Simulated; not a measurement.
# A trial form of AgPbF2

Level of theory: DFT PBE, scalar-relativistic, plane waves, PAW. Cutoff 420 eV, Gaussian smearing, Γ-centred meshes. Cell and atoms relax first on a coarse mesh and then on a finer one. In between, the cell is made exact in the group found at 0.06 Å. In metals the finer mesh still leaves noise of several meV/atom or more. The steps can't lower the symmetry of their start. No spin polarisation in the relaxation; trial moments died out in a coarse test.

Recipe of this trial structure of AgPbF2: Pb between sheets of the AgF2 type, stage 1 (P-6m2, No. 187) (sites filled 1 of 1). A sheet's type names the database crystal that the layer was cut from. Lengths were set from tabulated atomic sizes, so they are only a guess.

```cif
data_structure
_symmetry_space_group_name_H-M 'P 1'
_symmetry_Int_Tables_number 1
_cell_length_a 3.0609
_cell_length_b 3.0609
_cell_length_c 6.5572
_cell_angle_alpha 90.000
_cell_angle_beta 90.000
_cell_angle_gamma 120.000
_cell_volume 53.20
loop_
_atom_site_label
_atom_site_type_symbol
_atom_site_fract_x
_atom_site_fract_y
_atom_site_fract_z
_atom_site_occupancy
Ag1 Ag 0.00000 0.00000 0.00000 1
Pb1 Pb 0.66667 0.33333 0.50000 1
F1 F 0.00000 0.00000 0.31866 1
F2 F 0.00000 0.00000 0.68134 1
```

Formation energies are uncorrected and refer to the elements' standard structures at the same level (F₂ as a molecule).

**Question.** What does it relax into?

**Answer.** The symmetry stays P-6m2 (No. 187). The volume per atom grows by 48.4 %, from 13.3 to 19.7 Å³. The shortest distance stays 2.09 Å (Ag–F). The ratio c/a of the conventional cell changes by a factor of 1.12. The energy falls by about 1.3 eV/atom (the start's value is from the coarse mesh). Conventional cell: a = 3.360 Å, c = 8.077 Å. Around Ag lie 2 F at 2.09 Å; Pb is surrounded by 6 F at 2.75 Å and 6 Pb at 3.36 Å; F has 1 Ag at 2.09 Å and 3 Pb at 2.75 Å.

```xyz
4
Lattice="3.3597 0.0000 0.0000 -1.6798 2.9096 0.0000 0.0000 0.0000 8.0774" Properties=species:S:1:pos:R:3 pbc="T T T"
Ag    0.0000    0.0000    0.0000
Pb    1.6798    0.9699    4.0387
F     0.0000    0.0000    2.0916
F     0.0000    0.0000    5.9857
```

**Question.** How does it come out in energy, and is it a metal?

**Answer.** The energy over the elements is −1.20 eV/atom. The gap on the 18×18×6 mesh of the 4-atom cell is 0 eV (a metal).

A negative formation energy is needed for stability but isn't enough: competing phases decide.

The last run used Gaussian smearing of 0.10 eV. Spin–orbit coupling, which can matter for Pb, is left out. An odd number of electrons in the primitive cell allows no gap without spin; a larger cell or a magnetic state could open one. A structure relaxed within its symmetry needn't be a true minimum. In all, the 3 runs took 6.5 min on 1 thread of AMD EPYC (Zen 3) (shared host).
